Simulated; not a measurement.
# What settings do to one calculation: V started on a Ag site in chalcopyrite AgGaS2, 16 atoms, charge 0

unnamed code (PAW, plane waves), atoms fixed. The base input:

```yaml
crystal:
  lattice:
    - [5.652092, 0.000001, -0.000013]
    - [0.000001, 5.652092, -0.000013]
    - [-0.000023, -0.000023, 10.495578]
  atoms:
    - { symbol: Ag, position: [0.008456, 0.001401, 0.011627] }
    - { symbol: Ag, position: [0.984394, 0.498936, 0.251698] }
    - { symbol: Ag, position: [0.465035, 0.984089, 0.745810] }
    - { symbol: Ga, position: [0.000233, 0.005192, 0.494872] }
    - { symbol: Ga, position: [0.508674, 0.998608, 0.262062] }
    - { symbol: Ga, position: [0.491135, 0.488365, 0.005805] }
    - { symbol: Ga, position: [0.994336, 0.498916, 0.749434] }
    - { symbol: S, position: [0.266170, 0.241154, 0.129930] }
    - { symbol: S, position: [0.237547, 0.236439, 0.623477] }
    - { symbol: S, position: [0.710908, 0.766817, 0.127937] }
    - { symbol: S, position: [0.730996, 0.221870, 0.365759] }
    - { symbol: S, position: [0.261554, 0.774014, 0.375338] }
    - { symbol: S, position: [0.237920, 0.697040, 0.877407] }
    - { symbol: S, position: [0.768240, 0.746980, 0.634416] }
    - { symbol: S, position: [0.756701, 0.298551, 0.868119] }
    - { symbol: V, position: [0.496661, 0.509879, 0.496171] }
kpoints:
  mp_grid: { grid: [2, 2, 2], shift: [0.5, 0.5, 0.5] }
hamiltonian:
  xc: pbesol
scf:
  occupations: { method: fermi_dirac, width: 0.01 }
output:
  forces: true
  eigenvalues: true
  stress: true
  populations: true
  write_density: true
  write_potential: true
  elf: true
  volumetric_format: npy
```

Command:

```sh
dft run in.yaml --threads 8 --pin off --max-ram 13300MiB --runs-dir r --events-out ev --progress --plain
```

It converged in 12 iterations and 2.2 s of wall time on a shared host; largest force component 2.31 eV/Å, pressure 0.33 GPa. The cutoff was the default, 420 eV. The base isn't a converged reference: it has few k points, and its atoms are unrelaxed. Each run below changes the keys shown and caps the iterations.

| run | changed | ending | iterations | free energy less the base (meV per atom) | rms change of forces (eV/Å) | change of pressure (GPa) | wall time (s, shared host) |
| --- | --- | --- | --- | --- | --- | --- | --- |
| 1 | mixing algorithm broyden, max_iter 60 | converged | 14 | 0.0 | 0.000 | 0.00 | 2 CPU |
| 2 | mixing algorithm anderson, max_iter 100, total_charge 6 | converged | 22 | other zero | 0.521 | -0.62 | 3.3 CPU |
| 3 | xc lda, max_iter 50 | converged | 14 | other zero | 0.070 | -2.36 | 2.2 CPU |
| 4 | occupations methfessel_paxton, n_extra_bands 4, max_iter 70 | converged | 14 | 0.1 | 0.018 | 0.00 | 1.7 CPU |
| 5 | initial_magnetization 2, max_iter 50 | converged | 16 | -60.0 | 0.546 | 0.59 | 4.5 CPU |
| 6 | mixing beta 0.2, occupations tetrahedron, max_iter 50 | converged | 14 | 0.1 | 0.015 | 0.00 | 1.8 CPU |

«Other zero»: another functional, charge or dispersion term moves the zero of energy, so the difference says nothing of accuracy.

Problem. Which changes leave the result alone, and which of the same physical model moves the forces most?

Solution. The forces move by under 0.002 eV/Å in run 1. Run 5 (initial_magnetization 2, max_iter 50) moves them most among the runs with the same functional, charge and dispersion term, by 0.546 eV/Å.

Hardware for the timed runs behind this: 8 threads of Intel Xeon 6975P-C. The machines were shared, and the program was a development build.
